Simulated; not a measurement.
Nb started on a Ca site in rocksalt CaO, 64 atoms, charge +1

All numbers come from an electronic-structure code (PAW, plane waves, no spin–orbit coupling) at the single k point (¼, ¼, ¼) without its symmetry partners. The atoms were relaxed with PBEsol in a fixed cell; other functionals are single points on those atoms unless said otherwise. The valence top and gap of the host come from its small cell on a dense mesh, with the band extrema sought between the mesh points, lined up by the mean potential, PBEsol gap 3.54 eV, HSE06 gap 5.31 eV. The charge correction uses an assumed dielectric constant of 11.9.

Cell: a = 9.535 Å, b = 9.535 Å, c = 9.535 Å, α = 90.00°, β = 90.00°, γ = 90.00°.

Nearest atoms after relaxation, from the placed atom (for vacancies from the middle of the vacant sites): O at 2.16 Å, O at 2.16 Å, O at 2.17 Å, O at 2.17 Å, O at 2.29 Å, O at 2.29 Å, Ca at 3.36 Å, Ca at 3.36 Å.

Chemical potentials μ are those of reference phases of the elements at zero temperature by the same functional (the usual solids, diamond for C, grey Sn, and the molecules H2, N2, O2, F2, Cl2, Br2 and S8).

| functional | E(defect) − E(host) − Σ nμ + q·E_VBM (eV) | monopole (eV) | alignment (eV) | formation energy at E_F = VBM (eV) | moment (μB) | wall time, shared host |
| --- | --- | --- | --- | --- | --- | --- |
| PBEsol | 0.61 | 0.18 | 0.20 | 0.99 | 2.0 | 11 s on NVIDIA GB200 (relaxation) |

Estimate the formation energy and moment that HSE06 gives on these atoms.

-0.59 eV at E_F = VBM (-0.95 eV before the monopole term 0.18 eV and the alignment 0.18 eV), moment 2.0 μB.

How does the monopole term follow by hand for this cubic cell?

q²·α·e²/(4πε₀)/(2εL) with the Madelung constant α = 2.837 and e²/4πε₀ = 14.40 eV·Å: 1 × 2.837 × 14.40 / (2 × 11.9 × 9.535) = 0.18 eV.

HSE06 one-electron levels near the gap (the ten most localised at most), from the host's valence top, not corrected for the charge's images:

| level (eV) | spin | filling | atoms sharing it | element of the atom with most weight |
| --- | --- | --- | --- | --- |
| -0.28 | up | 1.00 | 29.5 | spread |
| -0.27 | up | 1.00 | 28.6 | spread |
| -0.27 | down | 1.00 | 30.3 | spread |
| -0.26 | down | 1.00 | 28.9 | spread |
| 3.21 | up | 1.00 | 2.5 | Nb |
| 3.21 | up | 1.00 | 2.5 | Nb |
| 5.07 | up | 0.00 | 4.4 | Nb |
| 5.48 | down | 0.00 | 12.1 | Nb |

All elements are taken at their own reference at once; growth conditions shift these energies, within the limits that competing phases set.

One k point and a cell of this size can leave errors of several tenths of an eV in such numbers.
